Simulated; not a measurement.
# A sheet of BP under strain

A free-standing layer, 2 atoms in a cell of 3.206 × 3.206 Å at 120° (honeycomb type), 0.00 Å between its outer nuclei, built from a prototype, its stability not tested in these runs. The program: PBE+D3(BJ), PAW, 420 eV, 12×12×1 mesh. It is strained by x per cent equally along both axes, atoms relaxed; y is the tensile stress along x per length. Symmetry keeps the layer flat. The small cell can't ripple, as a free sheet would under compression.

```tsv
x (%)	y (N/m)
-4.0	-9.21
-2.0	-4.15
0.0	0.01
2.0	3.40
4.0	6.14
7.0	?
```

Fit y = c1 x + c2 x² to the other rows, give the stiffness, and predict the missing row.

Least squares on the rows shown. y = 1.912 x − 0.09581 x². The stiffness C11 + C12 is 100 c1 = 191 N/m. At x = 7.0 the fit asked for gives 8.69 N/m. The run gave 9.22 N/m, so the fit is 0.53 N/m too low, 2.9 % of the span of the series, against an rms of 0.04 N/m on the fitted rows. The row lies outside the fitted range. With a term in x³ added, a fit to the same known rows predicts 9.34 N/m, so most of the miss is curvature that the known rows already hold.

Wall times with 2 atoms in the input, where recorded: PBE+D3(BJ) cell relaxation, 6.7 s on one thread of AMD EPYC 9R45 (Zen 5); PBE+D3(BJ) relaxation (5 runs), 12 to 15 s each on one thread (processor not recorded). The times give a sense of scale, and aren't a controlled comparison. Some hosts were shared, so the times are rough. The program was a development build.
